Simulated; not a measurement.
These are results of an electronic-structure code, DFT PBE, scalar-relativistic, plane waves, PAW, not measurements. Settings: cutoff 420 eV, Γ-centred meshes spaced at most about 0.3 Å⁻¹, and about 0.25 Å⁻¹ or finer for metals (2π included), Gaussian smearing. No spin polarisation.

These are static total energies at zero pressure.

Two relaxed structures of Hf3SnSe8:

A.

Space group P2/m (No. 10). a = 6.624 Å, b = 3.783 Å, c = 14.179 Å, α = 90.00°, β = 90.67°, γ = 90.00°
| atom | site | symmetry | x | y | z |
| --- | --- | --- | --- | --- | --- |
| Hf | 1a | 2/m | 0.0000 | 0.0000 | 0.0000 |
| Hf | 1c | 2/m | 0.0000 | 0.0000 | 0.5000 |
| Hf | 1e | 2/m | 0.5000 | 0.5000 | 0.0000 |
| Sn | 1h | 2/m | 0.5000 | 0.5000 | 0.5000 |
| Se | 2n | m | 0.1701 | 0.5000 | 0.1103 |
| Se | 2n | m | 0.1595 | 0.5000 | 0.6131 |
| Se | 2m | m | 0.6703 | 0.0000 | 0.1102 |
| Se | 2m | m | 0.6735 | 0.0000 | 0.6130 |

B.

Space group P2/m (No. 10). a = 6.586 Å, b = 7.628 Å, c = 7.153 Å, α = 90.00°, β = 90.03°, γ = 90.00°
```csv
atom,site,symmetry,x,y,z
Hf,2i,2,0.0000,0.2469,0.0000
Hf,1d,2/m,0.5000,0.0000,0.0000
Sn,1e,2/m,0.5000,0.5000,0.0000
Se,2m,m,0.8325,0.0000,0.2205
Se,4o,1,0.3299,0.2441,0.2220
Se,2n,m,0.8403,0.5000,0.2204
```

**Question.** Which placement of the atoms is lower in energy, and by how much?

**Answer.** A is lower, by 11 meV/atom. The two share one framework of sites and differ in which element sits where. A has Hf and Sn ordered on cadmium iodide sites, space group P2/m (No. 10), 29.6 Å³/atom and no gap on its mesh; B has Hf and Sn ordered on cadmium iodide sites, space group P2/m (No. 10), 29.9 Å³/atom and no gap. Counting Se atoms around Hf and Sn (those within 1.25 times the shortest such distance or 1.15 times the sum of covalent radii, 1.27 where that leaves under three), A and B both have Hf 6, Sn 6. Both come from invented guesses. Shaken at random and relaxed again, A came back. The lowest form computed isn't among them: it has Hf and Sn ordered on cadmium iodide sites, space group P-3m1 (No. 164), 29.3 Å³/atom and lies 25 meV/atom below the best shown.

For metals, differences of a few meV/atom aren't resolved. Weakly bound directions are ill-defined at this level, which has no dispersion term (P2/m at 29.6 Å³/atom, P2/m at 29.9 Å³/atom), and this can change margins and order among such cells. These runs have no spin–orbit coupling, which can matter for Hf. The zero gap of P2/m at 29.6 Å³/atom, P2/m at 29.9 Å³/atom may come from the functional, which often closes small gaps. Cells without such a test can be saddle points.
